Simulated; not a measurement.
**23Na NMR of the central transition in KNaSiF6**

Cell: a structure deposited in the COD whose atoms were relaxed with PBE, the cell held.

Space group Pnma (No. 62); a = 9.3246, b = 5.4992, c = 9.7892 Å.

```
site  Wyckoff  site symmetry       x       y       z
   K       4c            .m.  0.5204  0.2500  0.1758
  Na       4c            .m.  0.3726  0.2500  0.5527
  Si       4c            .m.  0.2309  0.2500  0.9210
 F13       8d              1  0.3273  0.4712  0.0037
 F21       8d              1  0.1307  0.0285  0.8458
 F29       4c            .m.  0.1102  0.2500  0.0561
 F33       4c            .m.  0.3499  0.2500  0.7886
```

One atom of each set is listed.

Level of theory: DFT, r2SCAN, plane waves and PAW, scalar-relativistic, 500 eV cutoff, Γ-centred 3×5×3 k-points, Fermi–Dirac smearing 0.02 eV.

23Na has I = 3/2 and Q = 104.0 mb (Pyykkö 2018); at 11.7 T its Larmor frequency is ν₀ = 131.8 MHz. Only the quadrupole interaction is simulated: positions count from each site's isotropic chemical shift, and J coupling is left out, as are shift anisotropy and dipolar coupling, which fast spinning averages.

Q: What does the 23Na spectrum (fast magic-angle spinning) show for each site?

A: 

```json
{"site": "Na", "first shell": "10 F at 2.32–2.87 Å", "C_Q (MHz)": "-1.46", "η": "0.70", "P_Q (MHz)": "1.57", "δ_QIS (ppm)": "-3.55", "breadth (kHz)": "1.08"}
```

δ_QIS = −(ν_Q²/30ν₀²)[I(I+1) − 3/4](1 + η²/3) × 10⁶ ppm with ν_Q = 3|C_Q|/[2I(2I−1)]; it falls as 1/B₀² in ppm, and the breadth as 1/B₀ in kHz.

The largest force is 0.5 eV/Å, so the atoms aren't at the calculated equilibrium and relaxing them would move these values.

The run behind this (36 atoms in its input) took 4.1 min of wall time on one thread of Arm Neoverse V1. Command: `dft run input.yaml --threads 1 --pin off --max-ram 3072MiB --backend cpu --events-out ev --progress --plain --runs-dir out`. The host was shared with other jobs. The program was a development build.
